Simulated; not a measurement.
# ¹¹⁵In NMR of the central transition in In2O3

Cell: an entry of the Crystallography Open Database (COD), its atoms then relaxed with PBE in this cell.

```
CELL_PARAMETERS angstrom
2.74350 1.58396 4.83667
-2.74350 1.58396 4.83667
0.00000 -3.16792 4.83667
ATOMIC_POSITIONS crystal
In 0.35792 0.35792 0.35792
In 0.14208 0.14208 0.14208
In 0.64208 0.64208 0.64208
In 0.85792 0.85792 0.85792
O 0.54592 0.95408 0.25000
O 0.25000 0.54592 0.95408
O 0.95408 0.25000 0.54592
O 0.45408 0.04592 0.75000
O 0.75000 0.45408 0.04592
O 0.04592 0.75000 0.45408
```

Atom numbers follow the list; atoms alike are taken as one site, whose name carries the number of the first.

All values are calculated (DFT, LDA, plane waves and PAW, scalar-relativistic, 420 eV cutoff, Γ-centred 7×7×7 k-points, Fermi–Dirac smearing 0.02 eV), not measured.

¹¹⁵In has I = 9/2 and Q = 772.0 mb (Pyykkö 2018); at 23.5 T its Larmor frequency is ν₀ = 220.6 MHz (from the bare nuclear moment; shielding lowers the observed one by a per cent or two). Only the quadrupole interaction is simulated: positions count from each site's isotropic chemical shift, and shift anisotropy, dipolar and J coupling are left out.

(1) Simulate the second-order pattern (static powder, Gaussian broadening 10 kHz) of site In (6 O at 2.12–2.26 Å).

Results:

(1) The calculation gives C_Q = 89.7 MHz and η = 0.00, so ν_Q = 3.74 MHz and the centre of gravity lies at -230 ppm (-50.7 kHz).

offset (kHz), height and a bar:
```
   -186.2          0 
   -178.5          6 ##
   -170.9         68 ####################
   -163.2        100 ##############################
   -155.6         67 ####################
   -147.9         52 ###############
   -140.2         44 #############
   -132.6         39 ############
   -124.9         36 ###########
   -117.3         34 ##########
   -109.6         32 ##########
   -102.0         30 #########
    -94.3         29 #########
    -86.7         28 ########
    -79.0         27 ########
    -71.4         27 ########
    -63.7         27 ########
    -56.1         26 ########
    -48.4         25 ########
    -40.8         26 ########
    -33.1         25 ########
    -25.5         25 ########
    -17.8         25 #######
    -10.2         25 ########
     -2.5         24 #######
      5.1         20 ######
     12.8         20 ######
     20.4         21 ######
     28.1         22 ######
     35.8         22 #######
     43.4         24 #######
     51.1         25 ########
     58.7         28 ########
     66.4         31 #########
     74.0         36 ###########
     81.7         47 ##############
     89.3         71 #####################
     97.0         48 ##############
    104.6          4 #
    112.3          0
```

An axis of threefold or higher order runs through In, so V_zz lies along it and η is zero.

Without spin–orbit coupling (the program notes it for In) the gradients can shift by some per cent, and by up to a factor of two, as the program warns.

Hardware: 4 threads of Arm Neoverse V2 (aarch64; 8 cores open to the job, memory cap 8.0 GiB, no GPU), a shared host with a load of 0.7 a core. Wall time 6.6 s, CPU time 24 s, peak memory 0.65 GiB.
